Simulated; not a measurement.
# TiSe (Pm-3m): reference runs

How does TiSe come out in PBE? The cell is run as given.

Everything below comes from runs of the program. Logs are shortened: lines on timing, memory, paths and dates and some standing lists are left out, and cuts for length are marked.

**1. The crystal as given**

Symmetry: Pm-3m, No. 221, cubic system. Conventional cell: a = 3.403 Å, b = 3.403 Å, c = 3.403 Å, α = 90.00°, β = 90.00°, γ = 90.00°. Ti (site symmetry m-3m) is surrounded by 8 Se at 2.95 Å. Se (site symmetry m-3m) has 8 Ti at 2.95 Å as nearest neighbours.

The cell comes from a database or a generator and needn't be the stable form of this composition.

**2. Single point, PBE**

input.yaml reads:

```yaml
crystal:
  lattice:
    - [3.40340081, 0.0, 0.0]
    - [0.0, 3.40340081, 0.0]
    - [0.0, 0.0, 3.40340081]
  atoms:
    - { symbol: Ti, position: [0.0, 0.0, 0.0] }
    - { symbol: Se, position: [0.5, 0.5, 0.5] }
kpoints:
  mp_grid: { grid: [8, 8, 8] }
scf:
  occupations: { method: fermi_dirac, width: 0.05 }
hamiltonian:
  xc: pbe
  pseudopotentials: { kind: all_electron, lapw: { basis_error: 0.001 } }
output:
  forces: true
  stress: true
  eigenvalues: true
  populations: true
```

Potentials or basis: all-electron LAPW, scalar-relativistic.

On the command line:

```console
dft run input.yaml --threads 1 --pin off --max-ram 3072MiB --backend cpu --events-out ev --progress --plain --runs-dir out
```

Log:

```text
Warning: RAYON_NUM_THREADS=1 ignored (pool sized by the plan → 1); use --threads N
Ti: projections on atomic orbitals take those of the free atom 1s2 2s2 2p6 3s2 3p6 3d2 4s2, of charge +0.00 (hamiltonian.pseudopotentials.projection_atoms)
Se: projections on atomic orbitals take those of the free atom 1s2 2s2 2p6 3s2 3p6 3d10 4s2 4p4, of charge +0.00 (hamiltonian.pseudopotentials.projection_atoms)
LAPW: plane waves up to 7.186 Å⁻¹, error target 1.0e-3 eV per atom; small_component_spin mean_spin; Ti in spheres of 1.531 Å, 12 of its electrons in bands, Dirac shells []; Se in spheres of 1.416 Å, 24 of its electrons in bands, Dirac shells [] (how accurate: hamiltonian.pseudopotentials.lapw.basis_error, Limitations)
Engine: dft, aarch64-unknown-linux-gnu
Pseudopotentials: kind: all_electron
Pseudopotential: Ti, LAPW, valence charge 12, lapw/all_electron/scalar/gaussian/Ti, Koelling and Harmon's equation, gaussian nucleus
Pseudopotential: Se, LAPW, valence charge 24, lapw/all_electron/scalar/gaussian/Se, Koelling and Harmon's equation, gaussian nucleus
Functional definition: PBE
  parameter kappa = 0.804
  parameter beta = 0.06672455060314922
  exchange = pbe_x(kappa = kappa, mu = beta*pi^2/3)
  correlation = pbe_c(beta = beta)
Crystal: 2 atoms, lattice volume = 39.422 Å³
Basis set: ecut = 196.75264204542086 eV, 251 PW (Γ), exchange–correlation at level 2
Bands: 22, of which v1, the nominal top of the filled ones, is band 18 counted from 1 (17 counted from 0)
Symmetry: 48 space group operations
Space group: Pm-3m (ITA 221), of the structure as read, at distance tolerance 3.4e-5 Å
k-points: 35 of 512
Non-local potential: Ti, projectors of the file, none
Non-local potential: Se, projectors of the file, none
Initial density: superposition of atomic densities (chi_scale 0.1, normalization cell, long waves kept (reshape's long-wave potential 0.00 eV rms))
Initial wavefunctions: plane waves of lowest kinetic energy (no species holds an atomic orbital)
Functional: x = pbe(κ = 0.804, μ = 0.2195149727645171), c = pbe(β = 0.06672455060314922)
iter 1 solved again at ethr=2.81e-4 eV; its pass at ethr=1.00e-1 eV (dr2=1.01e-1 eV) is discarded
SCF iter   1: F=—  HF=-89360.397423 eV  |F-HF|=—  |Δ(HF+E_count)|=         —  Δρ=1.40e-2  dr2=1.02e-1  ethr=2.81e-4  ⟨swp⟩=2.8  Hψ=5180  notcnv=0
preconditioner: auto → Kerker (q_TF=auto, 2.687 Å⁻¹)  [metal: Δε(μ)=0.117 eV  Ē_g=6.716 eV  σ=0.050 eV  W_gap=0.44  n_scr=18 (ndim 8)  ℏωp=18.7 eV  f_vac=0.000  D(μ)=0.84/eV (n_scr^D=6)]
SCF iter   2: F=—  HF=-89360.379439 eV  |F-HF|=—  |Δ(HF+E_count)|=   1.80e-2  Δρ=5.58e-3  dr2=1.69e-2  ethr=2.81e-4  ⟨swp⟩=2.9  Hψ=2543  notcnv=0
SCF iter   3: F=—  HF=-89360.357763 eV  |F-HF|=—  |Δ(HF+E_count)|=   2.17e-2  Δρ=6.45e-3  dr2=2.25e-2  ethr=4.70e-5  ⟨swp⟩=2.9  Hψ=2545  notcnv=0
SCF iter   4: F=—  HF=-89360.360398 eV  |F-HF|=—  |Δ(HF+E_count)|=   2.63e-3  Δρ=3.04e-3  dr2=5.76e-3  ethr=4.70e-5  ⟨swp⟩=2.0  Hψ=2370  notcnv=0
SCF iter   5: F=—  HF=-89360.360716 eV  |F-HF|=—  |Δ(HF+E_count)|=         —  Δρ=1.47e-3  dr2=1.63e-3  ethr=1.60e-5  ⟨swp⟩=2.0  Hψ=2370  notcnv=0
the basis was enlarged: its passes take 332.6 KiB over the memory plan, 1 of 1 planned eigensolver slots
iter 6 solved again at ethr=3.61e-7 eV; its pass at ethr=4.54e-6 eV (dr2=1.30e-4 eV) is discarded
SCF iter   6: F=—  HF=-89360.360958 eV  |F-HF|=—  |Δ(HF+E_count)|=   2.41e-4  Δρ=3.83e-4  dr2=1.30e-4  ethr=3.61e-7  ⟨swp⟩=2.0  Hψ=3970  notcnv=0
SCF iter   7: F=—  HF=-89360.360930 eV  |F-HF|=—  |Δ(HF+E_count)|=   2.81e-5  Δρ=1.89e-4  dr2=2.69e-5  ethr=3.61e-7  ⟨swp⟩=2.0  Hψ=2370  notcnv=0
SCF iter   8: F=—  HF=-89360.360929 eV  |F-HF|=—  |Δ(HF+E_count)|=   7.62e-7  Δρ=4.81e-5  dr2=8.87e-7  ethr=7.47e-8  ⟨swp⟩=2.1  Hψ=2372  notcnv=0
SCF iter   9: F=—  HF=-89360.360929 eV  |F-HF|=—  |Δ(HF+E_count)|=   2.01e-7  Δρ=1.50e-5  dr2=1.02e-7  ethr=2.46e-9  ⟨swp⟩=2.1  Hψ=2374  notcnv=0
SCF iter  10: F=-89360.360929 eV  HF=-89360.360929 eV  |F-HF|=1.47e-8  |Δ(HF+E_count)|=   6.77e-9  Δρ=3.35e-6  dr2=7.29e-9  ethr=2.84e-10  ⟨swp⟩=2.1  Hψ=2373  notcnv=0
SCF 1 converged in 10 iterations: F = -89360.360929 eV  dr2 = 7.29e-9
SCF converged after 10 iterations
Free energy (F): -89360.360929 eV
Harris-Foulkes:  -89360.360929 eV  (|F-HF|=1.47e-8)
Internal energy: -89360.353775 eV  (E = F + TS)
E sigma→0 (E₀):  -89360.357352 eV
Entropy (-TS):   -0.007154 eV (-3.577 meV/atom)
Fermi energy:    12.796645 eV
--- Per-component energies (eV) ---
  E_band       = -1699.873214
  E_kinetic    = 91140.855634
  E_xc         = -3542.975846
  E_electrostatic = -176958.233564  (all electrons and nuclei)
  E_smearing   = -0.007154  (= −TS)
  E_closure    = 0.000000  (closes the sum)
  E_atoms      = -89348.793058  (free atoms, spherical and without spin; not in F)
  Σ components = -89360.360929   (vs F -89360.360929, Δ=0.00e0)
  Basis errors (estimates in eV, not in F): energy 2.3e-4 per atom: plane waves 1.8e-4 (9.3e-5 summed), levels above the bands 1.6e-16, relativity 3.5e-8, radial functions 4.8e-5, core shells 3.9e-9; eigenvalues (radial functions only) 2.0e-6; not estimated: angular momenta, meshes, grids; target (lapw.basis_error) 1.0e-3; muffin-tin radii Ti 1.531 Å, Se 1.416 Å
--- Forces (eV/Å), atoms counted from 1 ---
  atom   1  Ti    -0.00000000     0.00000000     0.00000000
  atom   2  Se     0.00000000    -0.00000000     0.00000000
  max |Σ_I F_I| component: 1.97e-30 eV/Å
--- Stress (GPa, compression-positive) ---
      -14.224820       0.000000       0.000000
        0.000000     -14.224820       0.000000
        0.000000       0.000000     -14.224820
  P = ⅓ Tr σ = -14.2248 GPa (-142.248 kbar)
--- Band table (eV; the first three rows and the last of 35) ---
  k-point 0: bands = ["-195.8718", "-135.3378", "-135.3378", "-135.3378", "-44.9111", "-35.5470", "-35.5470", "-35.5463", "-35.5463", "-35.5463", "-21.1205", "-21.1205", "-21.1205", "-2.0072", "11.1085", "11.1085", "11.1085", "11.4466", "11.4466", "13.8054", "13.8054", "13.8054"]
  k-point 1: bands = ["-195.8718", "-135.3378", "-135.3378", "-135.3378", "-44.9103", "-35.5470", "-35.5466", "-35.5464", "-35.5464", "-35.5463", "-21.1320", "-21.1194", "-21.1194", "-1.8852", "9.5985", "11.0136", "11.0136", "11.5236", "12.1577", "13.8245", "14.0052", "14.0052"]
  k-point 2: bands = ["-195.8718", "-135.3378", "-135.3378", "-135.3378", "-44.9084", "-35.5470", "-35.5467", "-35.5467", "-35.5463", "-35.5457", "-21.1598", "-21.1168", "-21.1168", "-1.5609", "7.7967", "10.8111", "10.8111", "11.7222", "12.9183", "13.8711", "14.5136", "14.5136"]
  k-point 34: bands = ["-195.8718", "-135.3378", "-135.3378", "-135.3378", "-44.8948", "-35.5477", "-35.5477", "-35.5477", "-35.5430", "-35.5430", "-21.1778", "-21.1778", "-21.1778", "0.4684", "7.5571", "7.5571", "7.5571", "14.4442", "14.4442", "15.0604", "15.0604", "15.0604"]
--- Löwdin populations: 2 sites ---
  site symbol       q [e]
     0     Ti     21.4301
     1     Se     34.4341
  spilling = 0.002425 (of n_electrons = 56.000000)
```

Run time: 12 s. Hardware: 1 thread of Arm Neoverse N1, shared host; peak memory 0.27 GiB.

What came out:

| Property | Result |
| --- | --- |
| Free energy | -89360.3609 eV |
| Pressure | -14.2 GPa |
| Band gap on the k mesh | none (metal or under the smearing width) |
| Loewdin charges | Ti +0.57; Se -0.43 e |

Caveat: the atomic charges don't sum to the cell's charge.
